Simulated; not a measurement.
The cell is B₂SbP, ordered on the zincblende lattice (R3m) with 4 atoms a cell; cell and atoms were relaxed with r2SCAN. The symmetry is R3m (No. 160, trigonal); conventional cell a = 3.468 Å, c = 17.061 Å, 14.81 Å³ an atom. P has 4 B at 1.93–2.09 Å; Sb has 4 B at 2.18–2.29 Å; B has 3 P at 2.09 Å and 1 Sb at 2.29 Å; B has 1 P at 1.93 Å and 3 Sb at 2.18 Å.

```
CELL_PARAMETERS angstrom
1.73407 1.00117 5.68706
-1.73407 1.00117 5.68706
0.00000 -2.00233 5.68706
ATOMIC_POSITIONS crystal
P 0.00222 0.00222 0.00222
Sb 0.49912 0.49912 0.49912
B 0.63317 0.63317 0.63317
B 0.11550 0.11550 0.11550
```

3 runs of the program on this cell differ in the functional (and in the settings that go with it). Levels are in eV from each run's valence top; v1 is the last filled band, c1 the first empty one.

Run A, mean stress 0.0 GPa (compression positive):

| point | v2 | v1 | c1 | c2 |
| --- | --- | --- | --- | --- |
| Γ | 0.00 | 0.00 | 1.70 | 2.63 |
| T | -0.70 | -0.70 | 1.57 | 3.47 |
| H₂ | -4.32 | -3.38 | 2.01 | 2.45 |
| L | -4.34 | -2.90 | 1.20 | 2.72 |
| S₀ | -4.48 | -3.41 | 1.76 | 3.65 |
| F | -2.25 | -1.98 | 0.57 | 1.08 |

Run B, mean stress -1.6 GPa (compression positive):

| point | v2 | v1 | c1 | c2 |
| --- | --- | --- | --- | --- |
| Γ | 0.00 | 0.00 | 2.93 | 3.90 |
| T | -0.72 | -0.72 | 2.78 | 4.79 |
| H₂ | -4.57 | -3.53 | 3.14 | 3.59 |
| L | -4.57 | -3.06 | 2.37 | 3.80 |
| S₀ | -4.75 | -3.56 | 2.88 | 4.81 |
| F | -2.35 | -2.09 | 1.68 | 2.17 |

Run C, mean stress -1.5 GPa (compression positive):

| point | v2 | v1 | c1 | c2 |
| --- | --- | --- | --- | --- |
| Γ | 0.00 | 0.00 | 2.26 | 3.24 |
| T | -0.70 | -0.70 | 2.11 | 4.10 |
| H₂ | -4.51 | -3.48 | 2.47 | 2.91 |
| L | -4.51 | -3.01 | 1.70 | 3.13 |
| S₀ | -4.68 | -3.52 | 2.21 | 4.12 |
| F | -2.32 | -2.06 | 1.01 | 1.50 |

Problem. Match the runs to r2SCAN, HSE06, PBE0.

Solution. A is r2SCAN, B is PBE0, C is HSE06. In order of the gap: r2SCAN 0.52, HSE06 0.96, PBE0 1.63 eV. The stress vanishes for r2SCAN, which relaxed the cell.

Values at 0 K without nuclear motion; spin polarisation is off, and the phase may be a hypothetical one.

Spin-orbit coupling is left out, which matters wherever the heavy atoms make up the band edges.

The program warns that its thresholds are loose for a hybrid's stress.

Wall time of the runs with 4 atoms in the input: PBE band structure, 6.8 s; r2SCAN single point, 13 s; PBE relaxation, 30 s; r2SCAN relaxation, 46 s; HSE06 single point, 3.1 min; PBE0 single point, 3.1 min. They ran on 2 threads of Arm Neoverse V1. Launch command: `dft run input.yaml --threads 2 --pin off --max-ram 2211MiB --backend cpu --events-out ev --progress --plain --runs-dir out`. The times give a sense of scale, and aren't a controlled comparison. The hosts were shared, so the times are rough. The program was a development build.
